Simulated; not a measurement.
Method: DFT PBE, scalar-relativistic, plane waves, PAW. All cells share a 420 eV cutoff and Γ-centred k meshes spaced about 0.3 Å⁻¹ or finer (0.25 for metals, 2π included). No spin polarisation.

These are static total energies at zero pressure.

Two forms of ScGa₃N₂ were relaxed alike.

A.

```
Sc Ga N
1.0
     3.18493    0.00000    0.00000
    -1.59247    2.75823    0.00000
     0.00000    0.00000   18.22041
Sc Ga N
2 6 4
Cartesian
  0.0000 0.0000 0.0000
  0.0000 0.0000 9.1102
  1.5925 0.9194 15.7322
  0.0000 1.8388 2.4882
  0.0000 1.8388 6.6220
  1.5925 0.9194 11.5984
  0.0000 0.0000 13.6653
  0.0000 0.0000 4.5551
  1.5925 0.9194 1.2858
  0.0000 1.8388 16.9346
  0.0000 1.8388 10.3960
  1.5925 0.9194 7.8244
```

B.

```
Sc Ga N
1.0
     3.18285    0.00000    0.00000
    -1.59142    2.75643    0.00000
     0.00000    0.00000    9.05720
Sc Ga N
1 3 2
Direct
  0.00000 0.00000 0.00000
  0.00000 0.00000 0.50000
  0.66667 0.33333 0.27499
  0.33333 0.66667 0.72501
  0.33333 0.66667 0.14181
  0.66667 0.33333 0.85819
```

Problem. Which would you expect to be lower, and how large is the difference?

Solution. They are level within the accuracy (5 meV/atom apart, with A the lower in these runs). A has space group P6_3/mmc (No. 194), 13.3 Å³/atom and no gap on its mesh; B has space group P-3m1 (No. 164), 13.2 Å³/atom and no gap. Counting N atoms around Ga and Sc (those within 1.25 times the shortest such distance or 1.15 times the sum of covalent radii, 1.27 where that leaves under three; the shortest distance is added where it exceeds 1.18 times the sum of covalent radii; a slash parts the counts of unlike sites), A has Sc 6, Ga 3/6 from 3.8 Å and B has Sc 6, Ga 3/6 from 3.7 Å. In A, Sc is surrounded by 6 N at 2.24 Å, 6 Ga at 3.09 Å and 6 Sc at 3.18 Å; Ga on a site of symmetry 3m is surrounded by 3 N at 2.20 Å, 3 Ga at 2.77 Å, 3 Sc at 3.09 Å and 6 Ga at 3.18 Å; N has 3 Ga at 2.20 Å and 3 Sc at 2.24 Å; 1 more site not described. In B, Sc is surrounded by 6 N at 2.24 Å, 6 Ga at 3.10 Å and 6 Sc at 3.18 Å; around Ga on a site of symmetry -3m lie 6 Ga at 2.74 Å and 6 Ga at 3.18 Å; N is surrounded by 3 Ga at 2.20 Å and 3 Sc at 2.24 Å; 1 more site not described. Both come from trial cells of a structure search.

For metals, differences of a few meV/atom aren't resolved. Trial moments fell under 0.15 μB along the way in P6_3/mmc and P-3m1; another start might hold them. A has imaginary phonons (to 55i cm⁻¹), so it is a saddle point at this level. With atoms moved at random, B came back.

Wall time of the runs, where recorded: PBE single point (4 runs, 6 to 12 atoms), 5.2 to 11 s each on one thread; PBE cell relaxation (2 runs, 6 to 12 atoms), 25 s to 2.2 min each on one thread; PBE phonon run, 18 min on 3 threads. They ran on Intel Xeon 6975P-C (Granite Rapids). Launch command of the longest: `dft run input.yaml --threads 3 --pin off --max-ram 7680MiB --backend cpu --events-out ev --progress --plain --runs-dir out`. This isn't a like-for-like benchmark. The hosts were shared, so the times are rough. The program was a development build.
